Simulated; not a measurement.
Method: DFT PBE, scalar-relativistic, plane waves, PAW. Cutoff 420 eV, Γ-centred meshes of about 0.25 Å⁻¹ or finer for metals and 0.3 Å⁻¹ for insulators (2π included), Gaussian smearing. No spin polarisation.

All energies are static (0 K, no zero-point motion).

Two relaxed structures of Si7N:

A.

```cif
data_structure
_symmetry_space_group_name_H-M 'P-43m'
_symmetry_Int_Tables_number 215
_cell_length_a 5.1895
_cell_length_b 5.1895
_cell_length_c 5.1895
_cell_angle_alpha 90.000
_cell_angle_beta 90.000
_cell_angle_gamma 90.000
_cell_volume 139.76
loop_
_atom_site_label
_atom_site_type_symbol
_atom_site_symmetry_multiplicity
_atom_site_Wyckoff_symbol
_atom_site_fract_x
_atom_site_fract_y
_atom_site_fract_z
_atom_site_occupancy
Si1 Si 4 e 0.22487 0.22487 0.22487 1
Si2 Si 3 c 0.00000 0.50000 0.50000 1
N1 N 1 a 0.00000 0.00000 0.00000 1
```

B.

```cif
data_structure
_symmetry_space_group_name_H-M 'P6_3mc'
_symmetry_Int_Tables_number 186
_cell_length_a 7.3342
_cell_length_b 7.3342
_cell_length_c 5.9284
_cell_angle_alpha 90.000
_cell_angle_beta 90.000
_cell_angle_gamma 120.000
_cell_volume 276.17
loop_
_atom_site_label
_atom_site_type_symbol
_atom_site_symmetry_multiplicity
_atom_site_Wyckoff_symbol
_atom_site_fract_x
_atom_site_fract_y
_atom_site_fract_z
_atom_site_occupancy
Si1 Si 2 b 0.33333 0.66667 0.82186 1
Si2 Si 6 c 0.65542 0.82771 0.00261 1
Si3 Si 6 c 0.37291 0.18645 0.89941 1
N1 N 2 b 0.33333 0.66667 0.50210 1
```

Question: Which is lower in energy, and by how much?

Answer: B is lower, by 75 meV/atom. A has space group P-43m (No. 215), 17.5 Å³/atom and no gap on its mesh; B has space group P6_3mc (No. 186), 17.3 Å³/atom and no gap. A and B both hold Si–Si bonds in all directions. In A, Si on a site of symmetry 3m is surrounded by 1 N at 2.02 Å and 3 Si at 2.33 Å; around Si on a site of symmetry -42m lie 4 Si at 2.33 Å; N is surrounded by 4 Si at 2.02 Å. In B, Si on a site of symmetry 3m is surrounded by 1 N at 1.90 Å and 3 Si at 2.31 Å; around Si on a site of symmetry m lie 4 Si at 2.31–2.36 Å; N is surrounded by 4 Si at 1.90–1.96 Å; 1 more site not described. Both come from trial cells of a structure search, whose lowest cell (R-3m, 18.2 Å³/atom) lies 46 meV/atom below the lower of the two.

Trial moments fell under 0.15 μB along the way in P-43m and P6_3mc; another start might hold them. With atoms moved at random, B came back. A had no clear such test and can be a saddle point. Some structure types and database cells were kept out of the candidates from the start, so a known form may be missing.

Wall-clock times with 8 to 16 atoms in the input, where recorded: PBE single point (4 runs), 3.2 to 10 s each; PBE cell relaxation (3 runs), 7.8 to 47 s each. They ran on one thread of AMD EPYC 9R45 (Zen 5). Launch command: `dft run input.yaml --threads 1 --pin off --max-ram 2560MiB --backend cpu --events-out ev --progress --plain --runs-dir out`. The times give a sense of scale, and aren't a controlled comparison. The hosts were shared, and the program was a development build.
